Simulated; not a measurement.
ZnSe: one input, then a changed one

The structure comes from a relaxation in the same program, started in the wurtzite type, and has space group P6_3mc. Whether it is a known phase or the ground state wasn't checked.

First run: DFT, PBE, all-electron PAW with datasets made for the crystal, scalar-relativistic.

Command: `dft run input.yaml --threads 1 --pin off --max-ram 3072MiB --backend cpu --events-out ev --progress --plain --runs-dir out` The run took 72 s on 1 thread of Arm Neoverse V1 (shared host).

```yaml
crystal:
  lattice:
    - [4.0474827638, 0.0, 0.0]
    - [-2.0237413819, 3.5052228949, 0.0]
    - [0.0, 0.0, 6.6464527814]
  atoms:
    - { symbol: Zn, position: [0.3333333333, 0.6666666667, 0.000851322] }
    - { symbol: Zn, position: [0.6666666667, 0.3333333333, 0.500851322] }
    - { symbol: Se, position: [0.3333333333, 0.6666666667, 0.375148678] }
    - { symbol: Se, position: [0.6666666667, 0.3333333333, 0.875148678] }
kpoints:
  mp_grid: { grid: [12, 12, 6] }
  band_path:
    path:
      - [0.0, 0.0, 0.0]
      - [0.5, 0.0, 0.0]
      - [0.3333333333, 0.3333333333, 0.0]
      - [0.0, 0.0, 0.0]
      - [0.0, 0.0, 0.5]
      - [0.5, 0.0, 0.5]
      - [0.3333333333, 0.3333333333, 0.5]
      - [0.0, 0.0, 0.5]
      - [0.5, 0.0, 0.5]
    npoints: 8
scf:
  occupations: { method: fermi_dirac, width: 0.05 }
hamiltonian:
  xc: pbe
  pseudopotentials: { kind: all_electron, datasets: crystal }
output:
  forces: true
  stress: true
  eigenvalues: true
  efg: { contact_densities: true }
```

Result: converged; pressure 0.02 GPa; gap on the k mesh 1.19 eV; 13 SCF iterations.

The input is then changed:

```diff
@@ -9,6 +9,7 @@
     - { symbol: Se, position: [0.3333333333, 0.6666666667, 0.375148678] }
     - { symbol: Se, position: [0.6666666667, 0.3333333333, 0.875148678] }
+  symmetry: { detect: false }
 kpoints:
-  mp_grid: { grid: [12, 12, 6] }
+  mp_grid: { grid: [8, 8, 4] }
   band_path:
     path:
@@ -33,3 +34,4 @@
   eigenvalues: true
   efg: { contact_densities: true }
+accuracy: medium
```

Q: Predict the outcome of the changed run.

A: It converged; pressure 0.02 GPa; gap on the k mesh 1.19 eV; 14 SCF iterations.
